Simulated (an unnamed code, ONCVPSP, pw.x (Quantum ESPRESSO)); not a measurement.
pw.x on bcc Al: one setting changed

Potential: optimised norm-conserving Vanderbilt (ONCV), ONCVPSP 4.0.1.1 (patched build), PBE; core [Ne], reference 3s2 3p1; waves: 3s: rc 2.10 bohr, ncon 4, nbas 7, qcut 3.5 1/bohr, 3 projectors, debl 3.5 Ha; 3p: rc 1.90 bohr, ncon 4, nbas 9, qcut 4.4 1/bohr, local; d scattering state at 0.15 Ha: rc 1.90 bohr, ncon 4, nbas 8, qcut 4.5 1/bohr, 3 projectors, debl 3.8 Ha; local part: the p channel; core correction: none.

The reference run (k-mesh 14³, cutoffs 35/140 Ry, Fermi–Dirac 0.01 Ry, mixing_beta 0.4, conv_thr 1e-9, no spin) gives 0.88 GPa at 16.945 Å³/atom, where all-electron LAPW gives 0.07 GPa. This run, with its own iteration cap, changes conv_thr to 1.0, a wrong or extreme entry chosen on purpose.

```
&control
  calculation='scf', prefix='x', pseudo_dir='./', outdir='./tmp', tstress=.true., disk_io='none'
/
&system
  ibrav=0, nat=1, ntyp=1, ecutwfc=35, ecutrho=140, nbnd=8,
  occupations='smearing', smearing='fd', degauss=0.01
/
&electrons
  conv_thr=1, mixing_beta=0.4, electron_maxstep=70
/
ATOMIC_SPECIES
Al 1.0 Al.UPF
CELL_PARAMETERS angstrom
  -1.61805716 1.61805716 1.61805716
  1.61805716 -1.61805716 1.61805716
  1.61805716 1.61805716 -1.61805716
ATOMIC_POSITIONS crystal
Al 0.0000 0.0000 0.0000
K_POINTS automatic
14 14 14 0 0 0
```

```bash
pw.x < Al.scf.in > Al.scf.out
```

How does the run end?

It converges in 1 iterations; the free energy moves by +1.0 meV/atom and the pressure by -1.03 GPa. The result is not a property of the crystal.

```
Message from routine setup:
     using ibrav=0 with symmetry is DISCOURAGED, use correct ibrav instead
     lattice parameter (alat)  =       5.2961  a.u.
     unit-cell volume          =     114.3505 (a.u.)^3
     number of electrons       =         3.00
     number of Kohn-Sham states=            8
     kinetic-energy cutoff     =      35.0000  Ry
     charge density cutoff     =     140.0000  Ry
     scf convergence threshold =      1.0E+00
     Exchange-correlation= PBE
     number of k points=   104  Fermi-Dirac smearing, width (Ry)=  0.0100
     iteration #  1     ecut=    35.00 Ry     beta= 0.40
     the Fermi energy is     7.6971 ev
!    total energy              =      -4.14101338 Ry
     estimated scf accuracy    <       0.00509065 Ry
     smearing contrib. (-TS)   =      -0.00174084 Ry
     The total energy is F=E-TS. E is the sum of the following terms:
     one-electron contribution =       2.80218784 Ry
     hartree contribution      =       0.00453641 Ry
     xc contribution           =      -1.59013073 Ry
     ewald contribution        =      -5.35586606 Ry
     convergence has been achieved in   1 iterations
          total   stress  (Ry/bohr**3)                   (kbar)     P=       -1.52
     Message from routine punch:
     Nothing written, as per user request (disk_io='none')
```

The run took about 2 s on one core of a shared host (Neoverse-N1, 64 threads, 124 GiB, load 60).

The version of Quantum ESPRESSO was 7.5.
